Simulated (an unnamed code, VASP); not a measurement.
# Cross-check of Co (free-standing square Co monolayer, spacing 2.375 A) between VASP and the unnamed code

Wanted: the spread between two codes on one cell, functional and k mesh. The cell is taken from a series of runs on this material, whose earlier steps may have relaxed, scaled, displaced or heated it; both programs get it as it stands.

Program: the unnamed code. Level of theory: plane waves, with VASP 6.6.1 beside it; PBE. Results are calculated unless marked as measured.

## Step 1: Starting point

The cell holds 1 atom: 1 Co. Cell: a = 2.124 Å, b = 2.124 Å, c = 14.000 Å, α = 90.0°, β = 90.0°, γ = 90.0°. As first built, before any earlier steps moved the atoms or strained the cell (in the runner's words): model lattice. Vacuum lies along c.

## Step 2: VASP: single point, PBE, pair 1

A single point takes one fixed geometry, so differences don't come from the geometry; what else differs is listed under the comparison.

Lines of VASP's logs that name or quote its potential files are left out.

The input, INCAR:

```
SYSTEM = Co
PREC = Accurate
ENCUT = 600
EDIFF = 1E-06
NELM = 120
ISMEAR = -1
SIGMA = 0.05
LREAL = .FALSE.
ALGO = Normal
GGA = PE
NBANDS = 10
LASPH = .TRUE.
LORBIT = 11
LWAVE = .FALSE.
LCHARG = .FALSE.
ISIF = 2
GGA_COMPAT = .FALSE.
```

The input, POSCAR:

```
Co
1.0
    2.1242645800      0.0000000000      0.0000000000
    0.0000000000      2.1242645800      0.0000000000
    0.0000000000      0.0000000000     14.0000000000
Co
1
Direct
    0.0000000000      0.0000000000      0.5000000000
```

The input, KPOINTS:

```
Automatic mesh
0
Gamma
24 24 1
0 0 0
```

PAW data sets: Co (PBE family, release 64).

Launch:

```
$ mpirun -np 1 vasp_std
```

Numbers of over 12 decimals in the logs are rounded to 6 here.

The log of the run:

```text
[banner, memory and clock lines left out]
running    1 mpi-ranks, on    1 nodes
 distrk:  each k-point on    1 cores,    1 groups
 distr:  one band on    1 cores,    1 groups

 POSCAR found type information on POSCAR Co
 POSCAR found :  1 types and       1 ions
 LDA part: xc-table for (Slater+PW92), standard interpolation
 POSCAR, INCAR and KPOINTS ok, starting setup
 FFT: planning ... GRIDC
 FFT: planning ... GRID_SOFT
 FFT: planning ... GRID
 WAVECAR not read
 entering main loop
       N       E                     dE             d eps       ncg     rms          rms(c)
DAV:   1     0.415689747749E+02    0.41569E+02   -0.38700E+03  1820   0.784E+02
DAV:   2    -0.440693593058E+01   -0.45976E+02   -0.43242E+02  1940   0.157E+02
DAV:   3    -0.558871323325E+01   -0.11818E+01   -0.11789E+01  2040   0.329E+01
DAV:   4    -0.560577782251E+01   -0.17065E-01   -0.17063E-01  2280   0.411E+00
DAV:   5    -0.560635383297E+01   -0.57601E-03   -0.57600E-03  2092   0.624E-01    0.806E+00
DAV:   6    -0.543291070466E+01    0.17344E+00   -0.13461E+01  2092   0.470E+01    0.539E+00
DAV:   7    -0.500716938478E+01    0.42574E+00   -0.34419E+00  2258   0.230E+01    0.180E+00
DAV:   8    -0.498181873329E+01    0.25351E-01   -0.28106E-02  1982   0.194E+00    0.611E-01
DAV:   9    -0.497634973301E+01    0.54690E-02   -0.18200E-02  2108   0.180E+00    0.138E-01
DAV:  10    -0.497575514355E+01    0.59459E-03   -0.30687E-04  2130   0.127E-01    0.856E-02
DAV:  11    -0.497474172130E+01    0.10134E-02   -0.70829E-04  1960   0.137E-01    0.424E-02
DAV:  12    -0.497482744590E+01   -0.85725E-04   -0.10645E-04  1892   0.134E-01    0.237E-02
DAV:  13    -0.497485150399E+01   -0.24058E-04   -0.82081E-05  1834   0.414E-02    0.130E-02
DAV:  14    -0.497488796025E+01   -0.36456E-04   -0.30339E-05  1876   0.356E-02    0.613E-03
DAV:  15    -0.497499304176E+01   -0.10508E-03   -0.95064E-06  2000   0.274E-02    0.249E-03
DAV:  16    -0.497508423126E+01   -0.91190E-04   -0.12350E-05  1908   0.180E-02    0.159E-03
DAV:  17    -0.497510484548E+01   -0.20614E-04   -0.25751E-06  1984   0.904E-03    0.136E-03
DAV:  18    -0.497511024774E+01   -0.54023E-05   -0.59492E-07  1830   0.384E-03    0.187E-04
DAV:  19    -0.497511041525E+01   -0.16751E-06   -0.44591E-09  2002   0.427E-04
   1 F= -.49751104E+01 E0= -.49614163E+01  d E =-.273882E-01
```

Parts of OUTCAR (step 2):

```text
ion  position               nearest neighbor table
   1  0.000  0.000  0.500-

  LATTYP: Found a simple tetragonal cell.
 ALAT       =     2.1242645800
 C/A-ratio  =     6.5905161399

 Subroutine GETGRP returns: Found 16 space group operations
 (whereof 16 operations were pure point group operations)

The static configuration has the point symmetry D_4h.

 Found     91 irreducible k-points:

   k-points           NKPTS =     91   k-points in BZ     NKDIM =     91   number of bands    NBANDS=     10

   dimension x,y,z NGX =    18 NGY =   18 NGZ =  112
   dimension x,y,z NGXF=    36 NGYF=   36 NGZF=  224

   ENCUT  =  600.0 eV  44.10 Ry    6.64 a.u.   4.24  4.24 27.96*2*pi/ulx,y,z

   NELECT =       9.0000    total number of electrons

 k-points in reciprocal lattice and weights: Automatic mesh
   0.00000000  0.00000000  0.00000000       0.002
   0.04166667  0.00000000  0.00000000       0.007
   0.08333333  0.00000000  0.00000000       0.007
   0.12500000  0.00000000  0.00000000       0.007
   0.16666667  0.00000000  0.00000000       0.007
   0.20833333  0.00000000  0.00000000       0.007
   0.25000000  0.00000000  0.00000000       0.007
   0.29166667  0.00000000  0.00000000       0.007
   0.33333333  0.00000000  0.00000000       0.007
[...]
0.50000000  0.45833333  0.00000000       0.007
   0.50000000  0.50000000  0.00000000       0.002

 average (electrostatic) potential at core
       1 -91.1679

 E-fermi :  -2.6480

 k-point     1 :       0.0000    0.0000    0.0000
  band No.  band energies     occupation
      1      -8.9645      2.00000
      2      -6.9456      2.00000
      3      -4.7335      2.00000
      4      -2.3582      0.00606
      5      -2.3582      0.00606
      6      -2.2750      0.00115
      7      -1.8303      0.00000
      8       2.2420      0.00000
    ...

 k-point     2 :       0.0417    0.0000    0.0000
  band No.  band energies     occupation
      1      -8.8967      2.00000
      2      -6.9108      2.00000
      3      -4.7091      2.00000
      4      -2.7347      1.69972
      5      -2.3538      0.00555
      6      -1.8839      0.00000
      7      -1.8622      0.00000
      8       2.2974      0.00000
      9       3.2454      0.00000
    ...

 k-point     3 :       0.0833    0.0000    0.0000
  band No.  band energies     occupation
      1      -8.6987      2.00000
      2      -6.8046      2.00000
      3      -4.6368      2.00000
      4      -3.1421      1.99990
      5      -2.3408      0.00428
      6      -1.9550      0.00000
      7      -1.4283      0.00000
      8       2.4634      0.00000
      9       3.4350      0.00000
    ...

  Total        1.1172249      1.1172249     -0.0065012      0.0000000      0.0000000      0.0000000
  in kB       28.3338726     28.3338726     -0.1648776      0.0000000      0.0000000      0.0000000
  external PRESSURE =      18.8342892 kB  Pullay stress =       0.0000000 kB

  energy-cutoff  :      600.00
  volume of cell :       63.18
      direct lattice vectors                 reciprocal lattice vectors
     2.124264580  0.000000000  0.000000000     0.470751153  0.000000000  0.000000000
     0.000000000  2.124264580  0.000000000     0.000000000  0.470751153  0.000000000
     0.000000000  0.000000000 14.000000000     0.000000000  0.000000000  0.071428571

 POSITION                                       TOTAL-FORCE (eV/Angst)
 -----------------------------------------------------------------------------------
      0.00000      0.00000      7.00000         0.000000      0.000000      0.000000
 -----------------------------------------------------------------------------------
    total drift:                               -0.000000      0.000000      0.000000

  FREE ENERGIE OF THE ION-ELECTRON SYSTEM (eV)
  ---------------------------------------------------
  free  energy   TOTEN  =        -4.9751104152 eV

  energy  without entropy=       -4.9477222594  energy(sigma->0) =       -4.96141634

 total charge
# of ion       s       p       d       tot
------------------------------------------
    1        0.555   0.388   7.409   8.352

[... 3 further parts left out ...]
```

This run has no spin polarisation, so a moment on Co, if there is one, isn't seen. Its electron count is odd, so without a moment it is a metal by construction.

## Step 3: unnamed code: single point, PBE, pair 1

The unnamed code runs on its PAW soft_1 files.

The same cell, functional, mesh and smearing now go to the unnamed code.

The input, input.yaml:

```yaml
crystal:
  lattice:
    - [2.12426458, 0.0, 0.0]
    - [0.0, 2.12426458, 0.0]
    - [0.0, 0.0, 14.0]
  atoms:
    - { symbol: Co, position: [0.0, 0.0, 0.5] }
kpoints:
  mp_grid: { grid: [24, 24, 1] }
hamiltonian:
  xc: pbe
  pseudopotentials: { kind: paw, paw: { folder: soft_1 } }
scf:
  occupations: { method: fermi_dirac, width: 0.05 }
  max_iter: 120
  convergence: { dr2_threshold: 1.0e-08 }
basis:
  ecutwfc: 420.0
output:
  stress: true
```

Launch:

```
$ dft run input.yaml --threads 1 --pin off --max-ram 2560MiB --backend cpu --events-out ev --progress --plain --runs-dir out
```

The log of the run:

```text
Warning: output.stress: scf.convergence.dr2_threshold = 1e-8 eV is looser than the 1e-10 eV advised for a printed stress (1e-10 eV for each atom of the cell: 1). What an SCF threshold leaves in a stress goes as its square root, and in the free energy as the threshold itself, and one threshold admits the most on a small cell: [figures from the program's tests cut] Set scf.convergence.dr2_threshold to 1e-10 eV or tighter. The threshold is an SCF's pass mark: one that does not reach it within its budget of iterations ends unconverged, or closes short of it on a stop that the run arms, and scf.convergence.dr2_threshold's page says what that costs each kind of run
Engine: dft, aarch64-unknown-linux-gnu
Pseudopotentials: kind: paw
Pseudopotential: Co, paw, valence charge 17, recommended cutoff 420 eV (normal), soft_1/Co.paw
Functional definition: PBE
  parameter kappa = 0.804
  parameter beta = 0.066725
  exchange = pbe_x(kappa = kappa, mu = beta*pi^2/3)
  correlation = pbe_c(beta = beta)
Crystal: 1 atoms, lattice volume = 63.175 Å³
Basis set: ecut = 420 eV, 1235 PW (Γ)
Bands: 13, of which v1, the nominal top of the filled ones, is band 9 counted from 1 (8 counted from 0)
Symmetry: 16 space group operations
Space group: P4/mmm (ITA 123), of the structure as read, at distance tolerance 4.0e-5 Å
k-points: 91 of 576
Non-local potential: Co, projectors of the file, l = 0: 3, l = 1: 2, l = 2: 3, l = 3: 1
PAW form: soft (Blöchl's): semilocal exchange-correlation on the pseudo side does not see the compensation charge
PAW one-centre angular grid: Co, 590 points (default); XC on 64 Gauss nodes
Initial density: superposition of atomic densities (neutral atoms: chi_scale 0, normalization atom)
Initial wavefunctions: pseudopotential atomic-orbital guess
Functional: x = pbe(κ = 0.804, μ = 0.219515), c = pbe(β = 0.066725)
SCF iter   1: F=—  HF=-5124.530935 eV  |F-HF|=—  |Δ(HF+E_count)|=         —  Δρ=6.15e-2  dr2=2.32e0  ethr=3.10e-3  ⟨swp⟩=6.4  Hψ=7528  notcnv=0
preconditioner: auto → LDOS  [metal: Δε(μ)=0.006 eV  Ē_g=9.864 eV  σ=0.050 eV  W_gap=0.03  n_scr=8 (ndim 8)  ℏωp=14.0 eV  f_vac=0.696  D(μ)=4.04/eV (n_scr^D=42)  β→1.0]
SCF iter   2: F=—  HF=-5124.118913 eV  |F-HF|=—  |Δ(HF+E_count)|=   4.12e-1  Δρ=4.38e-2  dr2=5.82e-1  ethr=3.10e-3  ⟨swp⟩=3.2  Hψ=3160  notcnv=0  defer=4
SCF iter   3: F=—  HF=-5124.234385 eV  |F-HF|=—  |Δ(HF+E_count)|=   1.15e-1  Δρ=4.89e-2  dr2=9.26e-1  ethr=3.10e-3  ⟨swp⟩=2.9  Hψ=2442  notcnv=0  defer=4
SCF iter   4: F=—  HF=-5124.070400 eV  |F-HF|=—  |Δ(HF+E_count)|=   1.64e-1  Δρ=1.07e-2  dr2=5.19e-2  ethr=3.10e-3  ⟨swp⟩=2.5  Hψ=2623  notcnv=0  defer=5
SCF iter   5: F=—  HF=-5124.065740 eV  |F-HF|=—  |Δ(HF+E_count)|=   4.66e-3  Δρ=1.94e-3  dr2=8.00e-4  ethr=3.05e-4  ⟨swp⟩=2.4  Hψ=1925  notcnv=0  defer=5
SCF iter   6: F=—  HF=-5124.065642 eV  |F-HF|=—  |Δ(HF+E_count)|=   9.84e-5  Δρ=3.74e-4  dr2=5.96e-5  ethr=4.71e-6  ⟨swp⟩=2.5  Hψ=2130  notcnv=0  defer=5
SCF iter   7: F=—  HF=-5124.065655 eV  |F-HF|=—  |Δ(HF+E_count)|=   1.34e-5  Δρ=1.15e-4  dr2=5.43e-6  ethr=3.51e-7  ⟨swp⟩=2.3  Hψ=1926  notcnv=0  defer=5
SCF iter   8: F=—  HF=-5124.065657 eV  |F-HF|=—  |Δ(HF+E_count)|=   1.27e-6  Δρ=1.70e-5  dr2=2.05e-7  ethr=3.20e-8  ⟨swp⟩=2.6  Hψ=1975  notcnv=0  defer=5
SCF iter   9: F=—  HF=-5124.065657 eV  |F-HF|=—  |Δ(HF+E_count)|=   8.27e-7  Δρ=4.62e-6  dr2=1.04e-8  ethr=1.21e-9  ⟨swp⟩=2.6  Hψ=2028  notcnv=0  defer=5
SCF iter  10: F=-5124.065657 eV  HF=-5124.065657 eV  |F-HF|=1.13e-9  |Δ(HF+E_count)|=   7.75e-9  Δρ=1.11e-6  dr2=5.85e-10  ethr=5.88e-11  ⟨swp⟩=5.3  Hψ=4267  notcnv=0
SCF 1 converged in 10 iterations: F = -5124.065657 eV  dr2 = 5.85e-10
  greatest PAW one-centre occupation: 1.000 electrons in one spin orbital (limit 2), on the Co atom at site 0 (counted from 0), in its partial waves of l = 1
SCF converged after 10 iterations
Free energy (F): -5124.065657 eV
Harris-Foulkes:  -5124.065657 eV  (|F-HF|=1.13e-9)
Internal energy: -5124.038533 eV  (E = F + TS)
E sigma→0 (E₀):  -5124.052095 eV
Entropy (-TS):   -0.027125 eV (-27.125 meV/atom)
Fermi energy:    -1.208832 eV
--- Per-component energies (eV) ---
  E_band       = -578.122410
  E_kinetic    = 292.940797
  E_local      = -13627.941439  (includes V_loc(G=0)·N_el)
  E_nonlocal   = 439.331488
  E_hartree    = 6497.540853
  E_xc         = -90.819584
  E_vxc        = -116.744914  (∫ρ·V_xc dr)
  E_paw        = -1574.915939  (= ΣΔE_a)
  E_vpaw       = -560.792289  (= ΣTr[D̂ρ^β])
  E_aug_tail   = -0.000016  (compensation charges beyond the density's cutoff)
  E_ewald      = 2939.825309
  E_smearing   = -0.027125  (= −TS)
  E_closure    = -0.000000  (closes the sum)
  Σ components = -5124.065657   (vs F -5124.065657, Δ=0.00e0)
--- Stress (GPa, compression-positive) ---
        3.162067       0.000000      -0.000000
        0.000000       3.162067      -0.000000
       -0.000000      -0.000000      -0.001033
  P = ⅓ Tr σ = 2.1077 GPa (21.077 kbar)
```

Elapsed: 4.8 s, on 1 thread of Arm Neoverse V1, shared host; peak memory 0.33 GiB.

In the SCF lines HF is the Harris–Foulkes energy and dr2 the Hartree energy of the density residual, in eV; the loop may stop once dr2 is under the threshold and the program's other checks hold. Hψ counts applications of the Hamiltonian.

## Step 4: Differences

Known differences besides the potentials themselves: the data sets hold 17 valence electrons in the unnamed code (on its PAW soft_1 files) and 9 in VASP; the cutoff is 420 eV in the unnamed code and 600 eV in VASP. Total energies have different zeros and are not compared.

The two programs side by side:

| quantity | unnamed code | VASP | difference |
| --- | --- | --- | --- |
| pressure (GPa) | 2.11 | 1.88 | +0.22 |

Where the cell holds vacuum, a pressure given here is an average over it and none of the material.

## Step 5: unnamed code: single point, PBE, pair 2

With cell and atoms fixed, the geometry can't cause a difference; cores, projectors, grids and the points listed under the comparison can.

The cell is taken from a series of runs on this material, whose earlier steps may have relaxed, scaled, displaced or heated it; both programs get it as it stands.

Edit input.yaml of step 3 so:

```diff
@@ -2,4 +2,4 @@
   lattice:
-    - [2.12426458, 0.0, 0.0]
-    - [0.0, 2.12426458, 0.0]
+    - [2.21525253, 0.0, 0.0]
+    - [0.0, 2.21525253, 0.0]
     - [0.0, 0.0, 14.0]
```

The log of the run:

```text
[...]
Crystal: 1 atoms, lattice volume = 68.703 Å³
Basis set: ecut = 420 eV, 1371 PW (Γ)
Bands: 13, of which v1, the nominal top of the filled ones, is band 9 counted from 1 (8 counted from 0)
Symmetry: 16 space group operations
[...]
k-points: 91 of 576
[...]
SCF iter   1: F=—  HF=-5124.542535 eV  |F-HF|=—  |Δ(HF+E_count)|=         —  Δρ=6.31e-2  dr2=2.46e0  ethr=3.10e-3  ⟨swp⟩=6.1  Hψ=7279  notcnv=0
[...]
SCF iter  10: F=-5124.083188 eV  HF=-5124.083188 eV  |F-HF|=5.98e-10  |Δ(HF+E_count)|=   2.06e-8  Δρ=2.09e-6  dr2=2.48e-9  ethr=5.88e-11  ⟨swp⟩=5.0  Hψ=4073  notcnv=0
SCF 1 converged in 10 iterations: F = -5124.083188 eV  dr2 = 2.48e-9
[...]
SCF converged after 10 iterations
Free energy (F): -5124.083188 eV
[...]
Internal energy: -5124.050519 eV  (E = F + TS)
E sigma→0 (E₀):  -5124.066854 eV
Entropy (-TS):   -0.032669 eV (-32.669 meV/atom)
Fermi energy:    -1.500723 eV
[...]
--- Stress (GPa, compression-positive) ---
       -1.687354       0.000000       0.000000
        0.000000      -1.687354       0.000000
        0.000000       0.000000      -0.000649
  P = ⅓ Tr σ = -1.1251 GPa (-11.251 kbar)
```

It took 5.1 s on 1 thread of Arm Neoverse V1, shared host; peak memory 0.34 GiB.

## Step 6: VASP: single point, PBE, pair 2

The same cell, functional, mesh and smearing now go to VASP, with its own data sets.

INCAR is that of step 2.

The input, POSCAR:

```
Co
1.0
    2.2152525300      0.0000000000      0.0000000000
    0.0000000000      2.2152525300      0.0000000000
    0.0000000000      0.0000000000     14.0000000000
Co
1
Direct
    0.0000000000      0.0000000000      0.5000000000
```

KPOINTS is that of step 2.

Launch:

```
$ mpirun -np 1 vasp_std
```

The log of the run:

```text
[... set-up lines as in an earlier step ...]
 entering main loop
       N       E                     dE             d eps       ncg     rms          rms(c)
DAV:   1     0.405313104511E+02    0.40531E+02   -0.36516E+03  1820   0.762E+02
DAV:   2    -0.459296085402E+01   -0.45124E+02   -0.42064E+02  1946   0.153E+02
DAV:   3    -0.565942001052E+01   -0.10665E+01   -0.10614E+01  2056   0.305E+01
DAV:   4    -0.567350167093E+01   -0.14082E-01   -0.14079E-01  2310   0.377E+00
[...]
DAV:  17    -0.498605050926E+01   -0.31899E-04   -0.41588E-06  1970   0.890E-03    0.142E-03
DAV:  18    -0.498605761738E+01   -0.71081E-05   -0.65566E-07  1834   0.315E-03    0.283E-04
DAV:  19    -0.498605795402E+01   -0.33664E-06   -0.11581E-08  2020   0.519E-04
   1 F= -.49860580E+01 E0= -.49695970E+01  d E =-.329219E-01
```

[end of part 1 of 2]

[Lines on the potential files, build, host, timing and source positions are cut from VASP's logs without a mark.]

[Logs are printed without paths, hosts, clocks, repeated set-up lines and the standing remarks that a program may print on its own settings, such as how far it seeks lower states.]

[Hosts, paths, dates, database ids (printed as entryN), source tags and the programs' standing remarks are cut or masked in the printed files.]

[VASP runs that did not converge can be left out without a line of their own.]
